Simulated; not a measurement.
**ZrRe₂: rattling a relaxed structure**

The structure comes from a generated guess, relaxed at this level; another structure or a mixture of phases may lie lower.

Computed with DFT PBE, scalar-relativistic, plane waves, PAW. Settings: cutoff 420 eV, Γ-centred mesh 8×8×8 on the computed 6-atom cell, Gaussian smearing of 0.10 eV; no spin polarisation.

The cell below (6 atoms, space group Fd-3m (No. 227)) is relaxed within its symmetry.

```yaml
crystal:
  lattice:
    - [0.00000, 3.74918, 3.74918]
    - [3.74918, 0.00000, 3.74918]
    - [3.74918, 3.74918, 0.00000]
  atoms:
    - { symbol: Zr, position: [0.75000, 0.75000, 0.75000] }
    - { symbol: Zr, position: [0.50000, 0.50000, 0.50000] }
    - { symbol: Re, position: [0.12500, 0.12500, 0.62500] }
    - { symbol: Re, position: [0.12500, 0.62500, 0.12500] }
    - { symbol: Re, position: [0.62500, 0.12500, 0.12500] }
    - { symbol: Re, position: [0.12500, 0.12500, 0.12500] }
```

For the test a repeat of it with 12 atoms (edges 5.30, 5.30, 9.18 Å) was strained at random (σ = 1.5 % a component), the atoms were moved at random (σ = 0.15 Å), and all was relaxed again on a coarse 6×6×6 mesh (in the run’s order of axes) with 0.20 eV smearing, with no symmetry imposed.

These runs have no spin–orbit coupling, which can matter for Re.

Q: Is the structure stable against such a distortion?

A: It returns, within 1 meV/atom of the unmoved cell on that mesh and with the same symmetry when read at 0.1 Å (Fddd at 0.01 Å, so small strains and shifts remain). So it is stable against the distortions that fit this cell and that this random move excites. Modes that don't fit the cell aren't tested.

Wall times, where recorded: PBE single point (12 atoms), 17 s; PBE cell relaxation (2 runs, 6 to 12 atoms), 18 s to 15 min each. They ran on one thread of AMD EPYC 9R14 (Zen 4). Launch command: `dft run input.yaml --threads 1 --pin off --max-ram 2560MiB --backend cpu --events-out ev --progress --plain --runs-dir out`. The times give a sense of scale, and aren't a controlled comparison. The hosts were shared with other jobs. The program was a development build.
